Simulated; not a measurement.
The calculation used DFT PBE, scalar-relativistic, plane waves, PAW. Settings: cutoff 420 eV, Γ-centred meshes spaced at most about 0.3 Å⁻¹, and about 0.25 Å⁻¹ or finer for metals (2π included), Gaussian smearing. No spin polarisation.

Temperature and zero-point effects are left out.

Two relaxed structures of ZrTi₃Si₈:

A.

```
CELL_PARAMETERS angstrom
4.19671 -4.33945 0.00000
4.19671 4.33945 0.00000
0.00000 0.00000 4.88582
ATOMIC_POSITIONS crystal
Zr 0.50000 0.50000 0.00000
Ti 0.00000 0.50000 0.75182
Ti 0.50000 0.00000 0.24818
Ti 0.00000 0.00000 0.50000
Si 0.84489 0.33369 0.25694
Si 0.33369 0.84489 0.74306
Si 0.15511 0.66631 0.25694
Si 0.66631 0.15511 0.74306
Si 0.66936 0.66936 0.50000
Si 0.15687 0.15687 0.00000
Si 0.33064 0.33064 0.50000
Si 0.84313 0.84313 0.00000
```

B.

```
CELL_PARAMETERS angstrom
2.44308 -4.34266 0.00000
2.44308 4.34266 0.00000
0.00000 0.00000 8.39841
ATOMIC_POSITIONS crystal
Zr 0.00000 0.00000 0.50000
Ti 0.50000 0.00000 0.75206
Ti 0.00000 0.50000 0.24793
Ti 0.50000 0.50000 0.00000
Si 0.50000 0.00000 0.08606
Si 0.00000 0.50000 0.59456
Si 0.50000 0.00000 0.40544
Si 0.00000 0.50000 0.91394
Si 0.00000 0.00000 0.15691
Si 0.50000 0.50000 0.66856
Si 0.00000 0.00000 0.84309
Si 0.50000 0.50000 0.33144
```

Question: Which arrangement of the elements on these sites is preferred, and by what margin?

Answer: They are level within the accuracy (6 meV/atom apart, with A the lower in these runs). The two share one framework of sites and differ in which element sits where. A has space group C222 (No. 21), 14.8 Å³/atom and no gap on its mesh; B has space group C222 (No. 21), 14.9 Å³/atom and no gap. Counting Si atoms around Ti and Zr (those within 1.25 times the shortest such distance or 1.15 times the sum of covalent radii; a plus sign parts nearer from farther groups; a slash parts the counts of unlike sites), A has Zr 10, Ti 10/4+6 and B has Zr 10, Ti 10. A holds Si–Si nets (shortest 2.53 Å); in B the shortest Si–Si distance is 2.56 Å, near bonding range too. In A, Zr is surrounded by 4 Si at 2.66 Å, 6 Si at 2.83–2.88 Å and 4 Ti at 3.25 Å; Ti on a site of symmetry 2 is surrounded by 4 Si at 2.58–2.61 Å, 6 Si at 2.77–2.85 Å, 2 Zr at 3.25 Å and 2 Ti at 3.26 Å; Si on a site of symmetry 1 is surrounded by 5 Si at 2.53–2.92 Å, 1 Ti at 2.54 Å, 1 Zr at 2.66 Å, 3 Ti at 2.77–2.85 Å and 4 Si at 3.16–3.32 Å; 3 more sites not described. In B, Zr is surrounded by 4 Si at 2.61 Å, 6 Si at 2.82–2.88 Å and 4 Ti at 3.27 Å; Ti on a site of symmetry 2 is surrounded by 4 Si at 2.59–2.61 Å, 6 Si at 2.78–2.91 Å, 2 Ti at 3.25 Å and 2 Zr at 3.27 Å; Si on its first site has 3 Si at 2.56–2.68 Å, 2 Ti at 2.59 Å, 3 Ti at 2.80–2.81 Å, 2 Si at 2.84 Å and 4 Si at 3.22–3.23 Å; 4 more sites not described. Both come from invented guesses. Shaken at random and relaxed again, A came back. Checks on A: no imaginary mode on a 1×1×2 q mesh. Checks on B: no imaginary mode at Γ (other wave vectors untested).

The k mesh leaves some 4 meV/atom of noise in the energy of each metallic cell.
